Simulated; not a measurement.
## Si started on an O site in cubic perovskite BaTiO3, 40 atoms, charge −2

All numbers come from an electronic-structure code (PAW, plane waves, no spin–orbit coupling) at the single k point (¼, ¼, ¼) without its symmetry partners. The atoms were relaxed with PBEsol in a fixed cell; other functionals are single points on those atoms unless said otherwise. The valence top and gap of the host come from its small cell on a dense mesh, with the band extrema sought between the mesh points, lined up by the mean potential, PBEsol gap 1.81 eV, HSE06 gap 3.27 eV. The charge correction uses an assumed dielectric constant of 300.

Cell: a = 7.940 Å, b = 7.940 Å, c = 7.940 Å, α = 90.00°, β = 90.00°, γ = 90.00°.

Nearest atoms after relaxation, from the placed atom (for vacancies from the middle of the vacant sites): Ti at 2.21 Å, Ti at 2.21 Å, Ba at 2.74 Å, O at 2.79 Å, O at 2.79 Å, O at 2.81 Å, O at 2.81 Å, Ba at 2.90 Å.

Chemical potentials μ are those of reference phases of the elements at zero temperature by the same functional (the usual solids, diamond for C, grey Sn, and the molecules H2, N2, O2, F2, Cl2, Br2 and S8).

| functional | E(defect) − E(host) − Σ nμ + q·E_VBM (eV) | monopole (eV) | alignment (eV) | formation energy at E_F = VBM (eV) | moment (μB) | wall time, shared host |
| --- | --- | --- | --- | --- | --- | --- |
| PBEsol | 16.16 | 0.03 | 0.43 | 16.62 | 0 (no spin) | 100 s on NVIDIA H100 (relaxation) |
| HSE06 | 19.18 | 0.03 | 0.53 | 19.74 | 0 (no spin) | 51 s on NVIDIA H100 |

Q: How does the monopole term follow by hand for this cubic cell?

A: q²·α·e²/(4πε₀)/(2εL) with the Madelung constant α = 2.837 and e²/4πε₀ = 14.40 eV·Å: 4 × 2.837 × 14.40 / (2 × 300 × 7.940) = 0.03 eV.

HSE06 one-electron levels near the gap (the ten most localised at most), from the host's valence top, not corrected for the charge's images:

```csv
level (eV),spin,filling,atoms sharing it,element of the atom with most weight
-0.20,both,2.00,24.7,spread
-0.11,both,2.00,16.5,spread
-0.10,both,2.00,21.0,spread
-0.06,both,2.00,21.6,spread
0.05,both,2.00,22.2,spread
0.13,both,2.00,19.4,spread
0.19,both,2.00,17.0,spread
0.26,both,2.00,14.6,spread
2.90,both,2.00,5.5,Si
```

The charge may sit partly in a band of the host, at the cell's one k point and not at the band edge; then the formation energy is too high and the charge correction doesn't apply as it stands.

The runs had no spin polarisation though PBEsol leaves holes or close levels at the Fermi level; a state of higher spin may be lower.

All elements are taken at their own reference at once; growth conditions shift these energies, within the limits that competing phases set.

The ideal cubic host may itself distort, and that gain is in these energies.

One k point and a cell of this size can leave errors of several tenths of an eV in such numbers.
